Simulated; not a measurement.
Level of theory: DFT PBE, scalar-relativistic, plane waves, PAW. Cutoff 420 eV, Γ-centred meshes of about 0.25 Å⁻¹ or finer for metals and 0.3 Å⁻¹ for insulators (2π included), Gaussian smearing. Collinear spin where magnetic atoms keep a moment.

All energies are static (0 K, no zero-point motion).

Two relaxed structures of VIn₂S₃:

A. (ferromagnetic moments up to 1.6 μB)

Space group P-3m1 (No. 164). a = 3.644 Å, b = 3.644 Å, c = 11.044 Å, α = 90.00°, β = 90.00°, γ = 120.00°
| atom | site | symmetry | x | y | z |
| --- | --- | --- | --- | --- | --- |
| V | 1a | -3m. | 0.0000 | 0.0000 | 0.0000 |
| In | 2d | 3m. | 0.3333 | 0.6667 | 0.6656 |
| S | 2d | 3m. | 0.3333 | 0.6667 | 0.1173 |
| S | 1b | -3m. | 0.0000 | 0.0000 | 0.5000 |

B. (ferromagnetic moments up to 2.1 μB)

Space group C2/c (No. 15). a = 7.062 Å, b = 11.685 Å, c = 6.528 Å, α = 90.00°, β = 109.67°, γ = 90.00°
```tsv
atom	site	symmetry	x	y	z
V	4e	2	0.5000	0.5802	0.7500
In	4e	2	0.5000	0.0832	0.2500
In	4e	2	0.5000	0.7459	0.2500
S	4c	-1	0.2500	0.7500	0.5000
S	8f	1	0.7973	0.9350	0.4965
```

Question: Which is lower in energy, and by how much?

Answer: A is lower, by 24 meV/atom. A has space group P-3m1 (No. 164), 21.2 Å³/atom and no gap on its mesh; B has V and In ordered on rock salt sites, space group C2/c (No. 15), 21.1 Å³/atom and no gap. Counting S atoms around In and V (those within 1.25 times the shortest such distance or 1.15 times the sum of covalent radii; a plus sign parts nearer from farther groups), A has V 6, In 3+3 and B has V 4+2, In 4+2. Both come from trial cells of a structure search, whose lowest cell (C2/m, 21.5 Å³/atom) lies 53 meV/atom below the lower of the two.

The k mesh leaves some 4 meV/atom of noise in the energy of each metallic cell. No Hubbard U is applied to the 3d shell of V. Another magnetic order may lie lower. Cells relaxed within their symmetry can be saddle points. Some types were kept out of the candidates beforehand, so the set may lack a known form.

Time and hardware: 3 of the runs behind this (PBE cell relaxation; inputs of 6 to 12 atoms) took 4.4 to 24 min of wall time each, on one thread of Intel Xeon Platinum 8488C (Sapphire Rapids). Launch command: `dft run input.yaml --threads 1 --pin off --max-ram 2560MiB --backend cpu --events-out ev --progress --plain --runs-dir out`. The hosts were shared, and the program was a development build.
